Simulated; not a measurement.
## AcClO (PbFCl-type structure)

Computed with an electronic-structure code (plane waves, PAW, 600 eV cutoff): PBE, scalar-relativistic, no spin polarisation, Γ-centred 6×6×4 mesh, 0.05 eV Gaussian smearing; PAW files: the program's generated set soft_2.

```yaml
crystal:
  lattice:
    - [4.27322, 0.00000, 0.00000]
    - [0.00000, 4.27322, 0.00000]
    - [0.00000, 0.00000, 7.17650]
  atoms:
    - { symbol: Ac, position: [0.50000, 0.00000, 0.17670] }
    - { symbol: Ac, position: [0.00000, 0.50000, 0.82330] }
    - { symbol: O, position: [0.00000, 0.00000, 0.00000] }
    - { symbol: O, position: [0.50000, 0.50000, 0.00000] }
    - { symbol: Cl, position: [0.50000, 0.00000, 0.63104] }
    - { symbol: Cl, position: [0.00000, 0.50000, 0.36896] }
```

The compound is reported in the structure type of the start.

The geometry was relaxed with PBE and stays fixed; the gap of the first row includes a band path, the others are on their meshes. A negative pressure means that the level wants a smaller cell.

```
level  k-mesh  gap (eV)  P (GPa)  f electrons (Löwdin)  rough cost (core-min)
  PBE   6×6×4      4.45      0.0                  0.57                      –
```

Problem. One more run on this cell gave a gap of 4.40 eV, a pressure of -0.2 GPa. Which level was it?
A. LDA (6×6×4)
B. r²SCAN (6×6×4)
C. PBE with spin–orbit coupling (6×6×4)
D. PBEsol (6×6×4)

Solution. C.

Problem. One more run on this cell gave a gap of 4.29 eV, a pressure of -5.9 GPa. Which level was it?
A. r²SCAN (6×6×4)
B. LDA (6×6×4)
C. PBE with spin–orbit coupling (6×6×4)
D. PBEsol (6×6×4)

Solution. B.

The levels offered and not asked for:
```json
{"level": "PBEsol", "k-mesh": "6×6×4", "gap (eV)": "4.34", "P (GPa)": "-3.6", "f electrons (Löwdin)": "0.58", "rough cost (core-min)": "0.4"}
{"level": "r²SCAN", "k-mesh": "6×6×4", "gap (eV)": "4.89", "P (GPa)": "-0.9", "f electrons (Löwdin)": "0.56", "rough cost (core-min)": "0.6"}
```

**Why the levels differ.**

The pressures rise from LDA over PBEsol to PBE. The gradient terms favour an uneven density and so weaken the binding; PBEsol's are smaller than PBE's, and LDA has none.

Spin–orbit coupling narrows the gap on the mesh by 0.06 eV: it mixes and splits the levels near the band edges, and the outer parts move into the gap.

Semilocal functionals underestimate band gaps, commonly by a third or more.

Pressures are a third of the stress tensor's trace; costs are rough, on shared cores (Intel(R) Xeon(R) Platinum 8375C CPU @ 2.90GHz (Ice Lake)).
